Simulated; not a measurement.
Computed with an electronic-structure code, DFT PBE, scalar-relativistic, plane waves, PAW. All cells share a 420 eV cutoff and Γ-centred k meshes spaced at most about 0.3 Å⁻¹ (about 0.25 or finer for metals, 2π included). No spin polarisation.

Temperature and zero-point effects are left out.

Two forms of NaAl2 were relaxed alike.

A.

Space group P6/mmm (No. 191). a = 4.695 Å, b = 4.695 Å, c = 3.326 Å, α = 90.00°, β = 90.00°, γ = 120.00°
| atom | site | symmetry | x | y | z |
| --- | --- | --- | --- | --- | --- |
| Na | 1a | 6/mmm | 0.0000 | 0.0000 | 0.0000 |
| Al | 2d | -6m2 | 0.3333 | 0.6667 | 0.5000 |

B.

Space group P-6m2 (No. 187). a = 5.049 Å, b = 5.049 Å, c = 2.796 Å, α = 90.00°, β = 90.00°, γ = 120.00°
| atom | site | symmetry | x | y | z |
| --- | --- | --- | --- | --- | --- |
| Na | 1f | -6m2 | 0.6667 | 0.3333 | 0.5000 |
| Al | 1a | -6m2 | 0.0000 | 0.0000 | 0.0000 |
| Al | 1d | -6m2 | 0.3333 | 0.6667 | 0.5000 |

Question: Which form is favoured at zero pressure, and by what margin per atom?

Answer: A is lower, by 150 meV/atom. A has space group P6/mmm (No. 191), 21.2 Å³/atom and no gap on its mesh; B has space group P-6m2 (No. 187), 20.6 Å³/atom and no gap. Counting all near atoms (those within 1.25 times the shortest distance at each site; a plus sign parts nearer from farther groups; a slash parts the counts of unlike sites), A has Na 14, Al 3+8 and B has Na 5+6, Al 5+6/2+12. Even the lower one lies +0.13 eV/atom against the reference forms of the elements (uncorrected), so neither is stable at this level. In A, Na is surrounded by 12 Al at 3.18 Å and 2 Na at 3.33 Å; Al is surrounded by 3 Al at 2.71 Å, 6 Na at 3.18 Å and 2 Al at 3.33 Å. In B, Na has 2 Na at 2.80 Å, 3 Al at 2.92 Å and 6 Al at 3.23 Å; Al on its first site has 2 Al at 2.80 Å, 6 Al at 3.23 Å and 6 Na at 3.23 Å; around Al on its second site lie 2 Al at 2.80 Å, 3 Na at 2.92 Å and 6 Al at 3.23 Å. Both come from invented guesses.

Cells relaxed within their symmetry can be saddle points.
